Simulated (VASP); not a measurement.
Set up this calculation in VASP 6.6.1, as the native input.

```
Task                   : work function
Functional             : PBE
Potentials or basis    : VASP PAW PBE potentials, release 64 (Ba_sv, O, Zr_sv)
Cutoff                 : 520 eV
k mesh                 : 6 × 6 × 1
Occupations            : gaussian, width 0.03 eV
Spin                   : no spin polarisation
Dipole correction      : yes
Further INCAR settings : ALGO = Fast; EDIFF = 1e-06
```

The structure of BaZrO3 lies in POSCAR:

```
BaZrO3                                  
1.0
    4.2349500000      0.0000000000      0.0000000000
    0.0000000000      4.2349500000      0.0000000000
    0.0000000000      0.0000000000     16.1174750000
  Ba              O               Zr            
     1     3     1
Direct
     1.0000000000000000    0.0000000000000000    0.4509105596861021
     0.5000000000000000    0.5000000000000000    0.4357494384312308
     0.0000000000000000    0.5000000000000000    0.5611913249050582
     0.5000000000000000    0.0000000000000000    0.5611913249050582
     0.5000000000000000    0.5000000000000000    0.5566461420725533
```

The cell was built by a generator and needn't be a form met in nature.

The input as run:

INCAR

```
PREC = Accurate
ENCUT = 520
EDIFF = 1E-6
ISMEAR = 0
SIGMA = 0.03
LREAL = False
LASPH = True
NELM = 80
ALGO = Fast
ISIF = 2
LWAVE = False
LCHARG = True
LDIPOL = True
IDIPOL = 3
DIPOL = 0.5 0.5 0.513
GGA = PE
LVHAR = True
LVACPOTAV = True
KPAR = 2
```

KPOINTS

```
Automatic mesh
0
Gamma
  6 6 1
```

Potentials or basis: VASP PAW PBE potentials, release 64 (Ba_sv, O, Zr_sv).

Run with:

```console
$ cat potpaw_PBE.64/Ba_sv/POTCAR potpaw_PBE.64/O/POTCAR potpaw_PBE.64/Zr_sv/POTCAR > POTCAR
$ mpirun -np 2 vasp_std > vasp.out
```

It gave:

```json
{
 "Largest force": "0.005 eV/Å",
 "Band gap on the k mesh": "2.92 eV, indirect (least direct gap 3.33 eV)",
 "Ionisation potential of the upper face": "5.23 eV"
}
```

Caveat: spin-orbit coupling is left out, which moves the levels of the heavy elements.

Wall time 75 s on 2 MPI ranks on Intel(R) Xeon(R) 6975P-C (Granite Rapids) (shared host), peak memory 0.38 GiB a rank.
